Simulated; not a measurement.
# What DFT gives for KNa₂AgO₂

```
CELL_PARAMETERS angstrom
10.12740 0.04250 -0.02479
0.02268 5.42057 0.02323
-0.00967 0.01698 3.96583
ATOMIC_POSITIONS crystal
O 0.13895 0.75044 0.02933
O 0.85271 0.23124 0.00298
O 0.64962 0.74823 0.46235
O 0.35621 0.28330 0.48714
Ag 0.00061 0.99103 0.96720
Ag 0.49836 0.48807 0.50606
K 0.99963 0.51587 0.48829
K 0.48885 0.98990 0.97980
Na 0.27606 0.39629 0.98387
Na 0.74284 0.60719 0.98523
Na 0.75669 0.10260 0.47497
Na 0.24684 0.88731 0.47646
```

Single point with r2SCAN, no spin polarisation. Cutoff 500 eV, PAW datasets, 2×4×5 (shifted by 0.5, 0.5, 0 steps) k mesh, fermi-dirac filling (width 0.0503 eV).

Task: What does the stress say?

Result: The pressure is 1.9 GPa (compression positive), so with the atoms held at these fractions the cell would first expand; the forces are large, so a full relaxation may end otherwise. The principal stresses -0.6, 2.1, 4.4 GPa differ, so its shape would change too.

Task: Where is the largest force?

Result: The largest is on Ag6: 4.95 eV/Å, components (3.71, 3.26, -0.39). It makes 172° with the line to a nearest neighbour, O4 at 1.83 Å, pointing away from it.

Task: Metal or insulator? Give the gap.

Result: The gap on the k mesh is 2.15 eV; the mesh may miss the band edges, so the true gap of this level can be smaller.

Task: Is it stable against the elements?

Result: -1.05 eV an atom against the elements' usual phases (free molecules for gases, crystals otherwise, with no correction for O₂ or N₂), so it is bound against them; other compounds may still compete. Relaxing would lower it.

Origin: a known structure type with other elements, at an estimated volume, so it need not be a known compound. Caveats: an odd or shifted mesh can miss the band edges, so this level's true gap may be smaller; atoms or cell far from equilibrium.

Timing: the run behind this (12 atoms in its input) needed 55 s of wall time on one thread (processor not recorded). The program was a development build.
